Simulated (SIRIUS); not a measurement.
AlCl in SIRIUS: the effect of functional

The system is AlCl.

```
Al Cl
1.0
     0.00000    2.84863    2.84863
     2.84863    0.00000    2.84863
     2.84863    2.84863    0.00000
Al Cl
1 1
Direct
  0.50000 0.50000 0.50000
  0.00000 0.00000 0.00000
```

The cell was built by a generator and needn't be a form met in nature.

Alike in all runs:

* Program: SIRIUS 7.10.0
* Task: single point
* Potentials or basis: PseudoDojo 0.4.1 PBE standard (scalar relativistic)
* Cutoff: 807 eV
* Density cutoff: 3227 eV
* k mesh: 8 × 8 × 8
* Occupations: fermi-dirac, width 0.05 eV
* Spin: no spin polarisation

```tsv
functional	gap on the mesh (eV)	pressure (GPa)
LDA	0.72	2.7
PBE	0.53	5.6
PBEsol	?	?
RPBE	0.41	7.0
revPBE	0.44	6.6
BLYP	0.29	9.5
PW91	0.53	5.7
AM05	0.63	3.9
SG4	0.73	2.6
APBE	0.47	6.4
SOGGA	0.73	2.4
```

Q: What does the run with functional PBEsol give?

A: gap on the mesh 0.70 eV; pressure 3.4 GPa.

Caveats: the potentials were made for another functional, which shifts forces and pressure (some runs); the potentials were made for a functional far from this one (some runs).

A k mesh can miss the band edges.

Time and hardware: 10 timed runs behind this (inputs of 2 atoms) needed 15 to 16 s of wall time each (median 16 s), on one thread of Arm Neoverse V2. Of these: PBEsol single point, 15 s; PBE single point, 16 s; BLYP single point, 16 s; RPBE single point, 16 s. This isn't a like-for-like benchmark. The hosts were shared with other jobs, which can slow a run.
